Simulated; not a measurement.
Method: DFT PBE, scalar-relativistic, plane waves, PAW. Settings: cutoff 420 eV, Γ-centred meshes spaced at most about 0.3 Å⁻¹ (2π included), Gaussian smearing. No spin polarisation.

These are static total energies at zero pressure.

Two relaxed structures of GaBiSe₃:

A.

```cif
data_structure
_symmetry_space_group_name_H-M 'R3m:H'
_symmetry_Int_Tables_number 160
_cell_length_a 4.0705
_cell_length_b 4.0705
_cell_length_c 31.1968
_cell_angle_alpha 90.000
_cell_angle_beta 90.000
_cell_angle_gamma 120.000
_cell_volume 447.65
loop_
_atom_site_label
_atom_site_type_symbol
_atom_site_symmetry_multiplicity
_atom_site_Wyckoff_symbol
_atom_site_fract_x
_atom_site_fract_y
_atom_site_fract_z
_atom_site_occupancy
Ga1 Ga 3 a 0.33333 0.66667 0.19872 1
Bi1 Bi 3 a 0.66667 0.33333 0.06252 1
Se1 Se 3 a 0.33333 0.66667 0.12289 1
Se2 Se 3 a 0.00000 0.00000 0.23181 1
Se3 Se 3 a 0.00000 0.00000 0.01002 1
```

B.

```cif
data_structure
_symmetry_space_group_name_H-M 'R3m:H'
_symmetry_Int_Tables_number 160
_cell_length_a 3.9587
_cell_length_b 3.9587
_cell_length_c 30.9030
_cell_angle_alpha 90.000
_cell_angle_beta 90.000
_cell_angle_gamma 120.000
_cell_volume 419.40
loop_
_atom_site_label
_atom_site_type_symbol
_atom_site_symmetry_multiplicity
_atom_site_Wyckoff_symbol
_atom_site_fract_x
_atom_site_fract_y
_atom_site_fract_z
_atom_site_occupancy
Ga1 Ga 3 a 0.00000 0.00000 0.18394 1
Bi1 Bi 3 a 0.33333 0.66667 0.06240 1
Se1 Se 3 a 0.33333 0.66667 0.22264 1
Se2 Se 3 a 0.66667 0.33333 0.12917 1
Se3 Se 3 a 0.00000 0.00000 0.00832 1
```

Question: Which is lower in energy, and by how much?

Answer: A is lower, by 55 meV/atom. A has space group R3m (No. 160), 29.8 Å³/atom and a gap of 0.32 eV on its mesh; B has Ga and Bi ordered on tetradymite sites, space group R3m (No. 160), 28.0 Å³/atom and a gap of 0.55 eV. Counting Se atoms around Bi and Ga (those within 1.25 times the shortest such distance or 1.15 times the sum of covalent radii; a plus sign parts nearer from farther groups), A has Ga 4, Bi 6 and B has Ga 3+3, Bi 6. In A, Ga is surrounded by 1 Se at 2.37 Å and 3 Se at 2.57 Å; Bi is surrounded by 6 Se at 2.86–3.01 Å; around Se on its first site lie 1 Ga at 2.37 Å and 3 Bi at 3.01 Å; 2 more sites not described. In B, Ga has 3 Se at 2.58 Å and 3 Se at 2.84 Å; around Bi lie 3 Se at 2.83 Å and 3 Se at 3.08 Å; Se on its first site has 3 Ga at 2.58 Å; 2 more sites not described. Both come from invented guesses. The lowest form computed isn't among them: it has space group Pm (No. 6), 33.3 Å³/atom and lies 19 meV/atom below the best shown.

Weakly bound directions are ill-defined at this level, which has no dispersion term (R3m at 29.8 Å³/atom, R3m at 28.0 Å³/atom), and this can change margins and order among such cells. These runs have no spin–orbit coupling, which can matter for Bi. Kohn–Sham gaps at this level usually fall short of measured ones. The missing spin–orbit coupling can work the other way here. Cells relaxed within their symmetry can be saddle points. Some types were kept out of the candidates beforehand, so the set may lack a known form.
